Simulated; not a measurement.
**K3As: a single-point run**

The task is a single-point run on K3As. The structure is shown as the input types it. The cell is built on a prototype (BiF3 type) and needn't be the phase found in nature.

Program: an electronic-structure code. Level of theory: density functional or hybrid calculation with the settings of its input, plane waves (as first typed). These are calculated values, not measurements.

1 further run of the same task is left out (for a known fault of the program).

**1. The system as given**

The structure is cubic, space group Fm-3m (No. 225). The conventional cell has a = 8.054 Å, b = 8.054 Å, c = 8.054 Å, α = 90.00°, β = 90.00°, γ = 90.00°. K (site symmetry -43m) has 4 K at 3.49 Å and 4 As at 3.49 Å as nearest neighbours. K (site symmetry m-3m) has 8 K at 3.49 Å as nearest neighbours. Around As (site symmetry m-3m) lie 8 K at 3.49 Å.

As a file:

```
K As
1.0
     0.00000    4.02715    4.02715
     4.02715    0.00000    4.02715
     4.02715    4.02715    0.00000
K As
3 1
Direct
  0.25000 0.25000 0.25000
  0.75000 0.75000 0.75000
  0.50000 0.50000 0.50000
  0.00000 0.00000 0.00000
```

**2. Input and run**

File input.yaml:

```yaml
crystal:
  lattice:
    - [0.0, 4.0271488562, 4.0271488562]
    - [4.0271488562, 0.0, 4.0271488562]
    - [4.0271488562, 4.0271488562, 0.0]
  atoms:
    - { symbol: K, position: [0.25, 0.25, 0.25] }
    - { symbol: K, position: [0.75, 0.75, 0.75] }
    - { symbol: K, position: [0.5, 0.5, 0.5] }
    - { symbol: As, position: [0.0, 0.0, 0.0] }
kpoints:
  mp_grid: { grid: [1, 1, 1] }
hamiltonian:
  xc: pbesol
scf:
  occupations: { method: fixed }
  n_extra_bands: 5
output:
  forces: true
  stress: true
  eigenvalues: true
```

Run with:

```sh
$ dft run input.yaml --threads 4 --pin off --max-ram 3686MiB --backend cpu --events-out ev --progress --plain --runs-dir out
```

What happens when this is run?

This run ends as converged. Convergence says nothing about whether the input makes sense.

Look at the input: kpoints.mp_grid.grid is [1, 1, 1]. One k-point can't sample the Brillouin zone of so small a cell.

To check: set kpoints.mp_grid.grid to [4, 4, 4].

Of two timed runs behind this (inputs of 4 atoms), the shorter needed 0.41 s of wall time and the longer 0.69 s, on 4 threads of Arm Neoverse V1. Among them: PBEsol single point, 0.69 s. The hosts were shared with other jobs. The program was a development build.
